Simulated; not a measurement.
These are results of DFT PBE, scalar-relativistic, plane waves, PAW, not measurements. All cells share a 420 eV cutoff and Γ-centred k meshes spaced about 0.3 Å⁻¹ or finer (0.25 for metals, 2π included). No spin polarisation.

Relaxed structures of Sn₅GeN₂, with energies over the first row. Coordination counts Ge or N atoms around Sn (for each partner element, those within 1.25 times its shortest distance or 1.15 times the sum of covalent radii, where it is the nearest in units of that sum or under 1.3; the shortest distance is added where it exceeds 1.18 times the sum of covalent radii; a slash parts the counts of unlike sites).

```json
{"#": "1", "form": "Cmmm", "sites": "Sn 2c, 8m; Ge 2a; N 4j", "V (Å³/atom)": "24.6", "coordination": "Sn 2/6 from 3.2 Å", "ΔE (meV/atom)": "0"}
{"#": "2", "form": "P-3m1", "sites": "Sn 1a, 2d, 2d; Ge 1b; N 2d", "V (Å³/atom)": "21.2", "coordination": "Sn 3/3 from 3.1 Å/6 from 2.8 Å", "ΔE (meV/atom)": "87"}
```

A further structure, relaxed alike:

```
Sn Ge N
1.0
    -3.91940    3.91940    2.95304
     3.91940   -3.91940    2.95304
     3.91940    3.91940   -2.95304
Sn Ge N
5 1 2
Cartesian
  5.1372 1.1003 0.0000
  2.8191 1.2178 2.9530
  1.1003 2.7016 0.0000
  -1.2178 2.8191 2.9530
  0.0000 0.0000 2.9530
  0.0000 0.0000 0.0000
  3.9194 0.0000 1.4765
  0.0000 3.9194 1.4765
```

Problem. Place it among the others.

Solution. It is the lowest, 110 meV/atom below row 1, with space group I4/m (No. 87) and 22.7 Å³/atom. The shortest distance is 2.21 Å (Sn–N) in this cell and 1.12 Å (N–N) in row 1. Row 1 holds N–N pairs as short as in free N₂ molecules (shortest 1.12 Å); in this cell the shortest N–N distance is 2.95 Å. Sn on a site of symmetry m has 2 N at 2.21 Å, 1 Ge at 2.92 Å and 1 Sn at 3.07 Å; around Sn on a site of symmetry 4/m lie 2 Ge at 2.95 Å and 4 Sn at 3.07 Å; around Ge lie 6 Sn at 2.92–2.95 Å; around N lie 4 Sn at 2.21 Å.

Even the lowest cell shown lies +0.16 eV/atom against the elements' standard structures at this level. No dispersion correction is applied, so the spacing and binding between layers, chains or molecules are poorly described (P-3m1), and this can change margins and order among such cells. With atoms moved at random, the further cell came back. Row 1 and row 2 had no clear such test and can be saddle points. Some types were kept out of the candidates beforehand, so the set may lack a known form.

Run times: 3 of the runs behind this (PBE cell relaxation; inputs of 8 atoms) took 3.2 to 4.5 min of wall time each, on one thread of Arm Neoverse V2. Launch command: `dft run input.yaml --threads 1 --pin off --max-ram 2560MiB --backend cpu --events-out ev --progress --plain --runs-dir out`. The hosts were shared, so the times are rough. The program was a development build.
